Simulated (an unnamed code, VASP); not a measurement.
This is a calculation of PtSe for VASP 6.6.1.

File INCAR:

```
PREC     = Accurate       # precision mode
ENCUT    = 520            # plane-wave cutoff, eV
EDIFF    = 1E-7           # SCF threshold, eV
ISMEAR   = -1             # smearing method
SIGMA    = 0.05           # smearing width, eV
LREAL    = F              # projectors in reciprocal space
LASPH    = T              # aspherical terms in the spheres
NELM     = 100            # most SCF steps
ALGO     = Normal         # electronic algorithm
ISIF     = 2              # what is computed and relaxed
LWAVE    = F              # write WAVECAR
LCHARG   = T              # write CHGCAR
GGA      = PE             # functional
LELF     = T              # ELF
LVHAR    = T            
NBANDS   = 15             # bands
```

Contents of KPOINTS:

```
regular mesh
0
Gamma
  8 8 8
```

File POSCAR:

```
PtSe
1.0
    0.0000000000      3.0374472300      3.0374472300
    3.0374472300      0.0000000000      3.0374472300
    3.0374472300      3.0374472300      0.0000000000
Pt Se
1 1
Direct
    0.0024480000     -0.0003100000      0.0014500000
    0.2427380000      0.2420910000      0.2658690000
```

Potentials or basis: VASP PAW PBE potentials, release 64 (Pt, Se).

Command:

```console
$ cat potpaw_PBE.64/Pt/POTCAR potpaw_PBE.64/Se/POTCAR > POTCAR
$ mpirun -np 1 vasp_std > vasp.out
```

Set up the same calculation for the unnamed code. Potentials there: unnamed-code PAW.

As run (the cutoff follows the program's own potentials):

File input.yaml:

```yaml
crystal:
  lattice:
    - [0.0, 3.03744723, 3.03744723]
    - [3.03744723, 0.0, 3.03744723]
    - [3.03744723, 3.03744723, 0.0]
  atoms:
    - { symbol: Pt, position: [0.002448, -0.00031, 0.00145] }
    - { symbol: Se, position: [0.242738, 0.242091, 0.265869] }
hamiltonian:
  xc: pbe
  pseudopotentials: { kind: paw }
kpoints:
  mp_grid: { grid: [8, 8, 8] }
scf:
  occupations: { method: fermi_dirac, width: 0.05 }
output:
  forces: true
  stress: true
  eigenvalues: true
```

Potentials or basis: unnamed-code PAW.

The run is started by

```bash
$ dft run input.yaml --threads 1 --pin off --max-ram 3584MiB --backend cpu --events-out ev --progress --plain --runs-dir out
```

Both were run:

|  | VASP | unnamed code | unnamed code less VASP |
| --- | --- | --- | --- |
| gap on the k mesh at the Fermi level (eV) | none | none | - |
| pressure (GPa) | -11.1 | -11.0 | +0.04 |
| largest component of the traceless stress (GPa) | 0.12 | 0.14 | +0.014 |
| rms of the force components (eV/Å) | 0.062 | 0.060 | -0.0019 |

Atom by atom the forces differ by 0.002 eV/Å (rms over components). A gap of «none» marks a metal or a gap that the smearing closes. The functional is the same, so the differences come from potentials, cutoffs and numerics. The two sets of potentials don't hold the same shells in valence.

Spin-orbit coupling is left out, which matters for the levels of Pt.

Time and hardware:

|  | VASP | unnamed code |
| --- | --- | --- |
| wall time | not given | 13 s |
| run on | 1 core | 1 thread |
| processor | AMD EPYC 9R45 (Zen 5) | Intel Xeon at 2.3 GHz |
| launch command | `mpirun -np 1 vasp_std > vasp.out` | `dft run input.yaml --threads 1 --pin off --max-ram 3584MiB --backend cpu --events-out ev --progress --plain --runs-dir out` |

Each run was timed once on a shared host, so it is rough. A time includes anything else that the run computed. The unnamed code was a development build. These times show the scale of the cost.
